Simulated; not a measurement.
# WO₂, relaxation

Run with:

```bash
dft run input.yaml --threads 2 --pin off --max-ram 4096MiB --backend cpu --events-out ev --progress --plain --runs-dir out
```

Input:

```yaml
crystal:
  lattice:
    - [4.64431263, 0.0, 0.0]
    - [0.0, 4.64431263, 0.0]
    - [0.0, 0.0, 3.0529467]
  atoms:
    - { symbol: W, position: [0.0, 0.0, 0.0], spin: 2.0 }
    - { symbol: W, position: [0.5, 0.5, 0.5], spin: 2.0 }
    - { symbol: O, position: [0.304, 0.304, 0.0] }
    - { symbol: O, position: [0.696, 0.696, 0.0] }
    - { symbol: O, position: [0.804, 0.196, 0.5] }
    - { symbol: O, position: [0.196, 0.804, 0.5] }
kpoints:
  mp_grid: { grid: [5, 5, 8], shift: [0, 0, 0] }
magnetization:
  spin_polarized: true
scf:
  occupations: { method: gaussian, width: 0.0371 }
  lower_state_search: "off"
hamiltonian:
  pseudopotentials: { kind: paw }
  xc: pbe
  hubbard:
    projectors: all-electron-ortho-atomic
    sites: [{ species: W, l: d, u_eff: 3.78 }]
basis:
  ecutwfc: 420
  fft_grid_basis: typed
relax:
  max_steps: 80
  cell: { p_target: 0.0 }
output:
  forces: true
  stress: true
  eigenvalues: true
  bader: true
  populations: true
  elf: true
  write_potential: true
  volumetric_format: npy
  dos:
    e_range: [-12, 8]
    de: 0.05
    projected: { site_lists: { O: [O], W: [W] } }
  write_density: true
checkpoint:
  read: saved_state
```

Origin of the cell: a known structure type with other elements, at an estimated volume, so it need not be a known compound.

The saved state is a converged single point of the same cell, with its larger moments on W1 up, W2 up.

Steps («new basis» is an SCF on plane waves selected anew at the same cell):

```csv
step,ΔF (meV/atom),max force component (eV/Å),P (GPa),volume (Å³),SCF iterations,step was
1,0.0,0.656,28.18,65.85,20,accepted
2,-99.3,0.289,3.31,70.82,15,accepted
3,-103.7,0.161,0.33,71.45,7,accepted
4,-104.4,0.054,0.21,71.48,7,accepted
5,-104.5,0.006,0.00,71.52,6,accepted
6,-112.1,0.004,0.99,71.52,7,new basis
7,-112.2,0.003,0.04,71.76,5,accepted
8,-112.2,0.000,0.00,71.77,4,accepted
9,-112.4,0.000,0.01,71.77,5,new basis
```

The starting structure.

Space group P4_2/mnm (No. 136); the run's cell has a = 4.644 Å, b = 4.644 Å, c = 3.053 Å, α = 90.00°, β = 90.00°, γ = 90.00°. Shortest distances: O–W 2.00 Å, O–O 2.57 Å, W–W 3.05 Å.

After:

Space group P4_2/mnm (No. 136); the run's cell has a = 4.693 Å, b = 4.693 Å, c = 3.258 Å, α = 90.00°, β = 90.00°, γ = 90.00°. Shortest distances: O–W 2.01 Å, O–O 2.61 Å, W–W 3.26 Å.

```yaml
crystal:
  lattice:
    - [4.69330, 0.00000, 0.00000]
    - [0.00000, 4.69330, 0.00000]
    - [0.00000, 0.00000, 3.25842]
  atoms:
    - { symbol: W, position: [0.00000, 0.00000, 0.00000] }
    - { symbol: W, position: [0.50000, 0.50000, 0.50000] }
    - { symbol: O, position: [0.30325, 0.30325, 0.00000] }
    - { symbol: O, position: [0.69675, 0.69675, 0.00000] }
    - { symbol: O, position: [0.80325, 0.19675, 0.50000] }
    - { symbol: O, position: [0.19675, 0.80325, 0.50000] }
```

```yaml
Free_energy_lowered_by: 112.4 meV/atom
Volume_change: 8.99 %
Final_pressure: 0.01 GPa
Relaxation_steps_listed: 9
Site_moments_at_the_end_small_spheres_which_read_low: W1 +1.0, W2 +1.0 μB
Total_moment: 4.00 μB
```

Caveats: no spin-orbit coupling, though heavy elements are present; the magnetic state was chosen at the start cell and may not be the lowest after relaxing; the relaxation held the start's symmetry, so the end may be a saddle point.

It ran for 89 s of wall time on 2 CPU thread(s) of a shared host, from a saved density.
